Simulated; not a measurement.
Consider a crystal of Ti2Si3 in space group P4mm (No. 99), with Ti on 2c; Si on 1a and 2c.

The calculation used DFT PBE, scalar-relativistic, plane waves, PAW. Cutoff 420 eV, Γ-centred mesh, Gaussian smearing, no spin polarisation.

Formation energies are uncorrected and refer to the elements' standard structures at the same level.

Task: Predict the relaxed structure.

Result:

Space group P4mm (No. 99). a = 4.116 Å, b = 4.116 Å, c = 5.355 Å, α = 90.00°, β = 90.00°, γ = 90.00°
| atom | site | symmetry | x | y | z |
| --- | --- | --- | --- | --- | --- |
| Ti | 2c | 2mm. | 0.0000 | 0.5000 | 0.1645 |
| Si | 1a | 4mm | 0.0000 | 0.0000 | 0.4384 |
| Si | 2c | 2mm. | 0.0000 | 0.5000 | 0.6850 |

Ti is surrounded by 3 Si at 2.53–2.57 Å, 1 Si at 2.79 Å and 4 Ti at 2.91 Å; around Si on a site of symmetry 4mm lie 4 Si at 2.45 Å and 4 Ti at 2.53 Å; Si on a site of symmetry 2mm is surrounded by 2 Si at 2.45 Å, 1 Ti at 2.57 Å, 1 Ti at 2.79 Å and 4 Si at 2.91 Å. Another local minimum with the same sites may exist.

Task: And its energy and gap?

Result: The formation energy is +0.34 eV/atom and the gap on the 10×10×8 mesh of the 5-atom cell is 0 eV (a metal). It can't be a ground state, since the elements alone are lower.

The last run used Gaussian smearing of 0.10 eV. A structure relaxed within its symmetry needn't be a true minimum. Another cell of Ti2Si3 relaxed alike, in P-3m1, lies 0.81 eV/atom lower, so this cell isn't the stable form at this level.

Wall time of the runs with 5 atoms in the input, where recorded: PBE single point (2 runs), 6.5 to 30 s each; PBE cell relaxation (3 runs), 44 s to 3.1 min each. They ran on one thread of Intel Xeon at 2.5 GHz (Skylake/Cascade Lake). Launch command: `dft run input.yaml --threads 1 --pin off --max-ram 2560MiB --backend cpu --events-out ev --progress --plain --runs-dir out`. This isn't a like-for-like benchmark. The hosts were shared with other jobs. The program was a development build.
